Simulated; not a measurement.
**Notes on PdBr4**

```
CELL_PARAMETERS angstrom
0.00000 6.30649 3.97773
0.00000 -6.30649 3.97773
6.37406 0.00000 -3.97773
ATOMIC_POSITIONS crystal
Br 0.28900 0.02500 0.31400
Br 0.71100 0.97500 0.68600
Br 0.72500 0.96100 0.18600
Br 0.77500 0.53900 0.81400
Br 0.78800 0.50600 0.31600
Br 0.19000 0.47200 0.68400
Br 0.22200 0.44000 0.18400
Br 0.25600 0.03800 0.81600
Pd 0.99500 0.99500 0.00000
Pd 0.74500 0.24500 0.50000
```

Single point with r2SCAN, no spin polarisation. Cutoff 500 eV, PAW datasets, 6×6×6 Γ-centred k mesh, fermi-dirac filling (width 0.1 eV).

**Electronic structure.** It is a metal, with about 14 states/eV a cell as the mean within 0.25 eV of the Fermi level, mostly Br p (84 %) and Pd d (14 %).
**Contacts.** Br–Pd at 2.60 Å: least valence density 0.39 e/Å³ and ELF 0.28 there. These are pseudo-fields; inside the PAW spheres they differ from the all-electron ones.
**Stress.** The pressure is -5.1 GPa (compression positive), so with the atoms held at these fractions the cell would first shrink; the forces are large, so a full relaxation may end otherwise. The principal stresses -5.8, -5.1, -4.6 GPa differ, so its shape would change too.
**Formation energy.** -0.03 eV an atom against the elements' usual phases (free molecules for gases, crystals otherwise, with no correction for O₂ or N₂), too near zero to call. Relaxing would lower it.
**Charges.** Bader charges in e: Pd +0.69, Br -0.21 to -0.14. In the mean Pd gives up most and Br takes most.
**Forces.** The largest is on Pd9 (and as large on other atoms): 1.52 eV/Å, components (0.00, 0.00, 1.52). It makes 89° with the line to a nearest neighbour, Br1 at 2.60 Å.

Origin: a known structure type with other elements, at an estimated volume, so it need not be a known compound. Caveats: many states at the Fermi level without spin polarisation, so a magnetic state may lie lower; atoms or cell far from equilibrium.

Cost: the run behind this (10 atoms in its input) took 6.5 min of wall time on one thread (processor not recorded). The program was a development build.
